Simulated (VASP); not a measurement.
Runs of VASP 6.6.1 on CuS. It takes space group P-6m2 (No. 187, hexagonal). Conventional cell: a = 3.436 Å, b = 3.436 Å, c = 3.353 Å, α = 90.00°, β = 90.00°, γ = 120.00°. Around Cu (site symmetry -6m2) lie 6 S at 2.60 Å. Around S (site symmetry -6m2) lie 6 Cu at 2.60 Å. Measurements of this composition are mostly on another form, of space group No. 194.

```tsv
spin	U	fixed moment (μB)	gap on the mesh (eV)	pressure (GPa)	moment (μB)
collinear, ferromagnetic start	Cu d U = 4 eV	-	none	-13.3	0.17
collinear, ferromagnetic start	Cu d U = 4 eV	1	-	-11.1	1.00
collinear, zero start	Cu d U = 7 eV	-	none	-13.1	0.00
collinear, ferromagnetic start	Cu d U = 7 eV	-	none	-13.0	(a)
off	Cu d U = 4 eV	-	none	(b)	-
```

Alike in all rows: task single point; level PBEsol+U; potentials or basis VASP PAW PBE potentials, release 64 (Cu, S); cell as given; k mesh 6 × 6 × 6; cutoff (eV) 520; smearing gaussian 0.05 eV.

Q: Estimate the missing entries.

A: (a) 0.11; (b) -13.2.

Caveats: the PAW data sets were made with another functional, which shifts forces and pressure a little; the total moment is fixed, so each spin has its own Fermi level (some runs); a cell with one magnetic atom can't hold antiferromagnetic order, which such compounds often take (some runs); U without spin polarisation on a metal has little footing (some runs).

A gap of «none» marks a metal or a gap under the smearing width.

Timing: 5 timed runs behind this (PBEsol+U single point; inputs of 2 atoms) needed 16 to 66 s of wall time each (median 37 s), on one MPI rank of Intel Xeon Platinum 8259CL (Skylake/Cascade Lake). Launch command: `mpirun -np 1 vasp_std > vasp.out`. The hosts were shared with other jobs, which can slow a run.
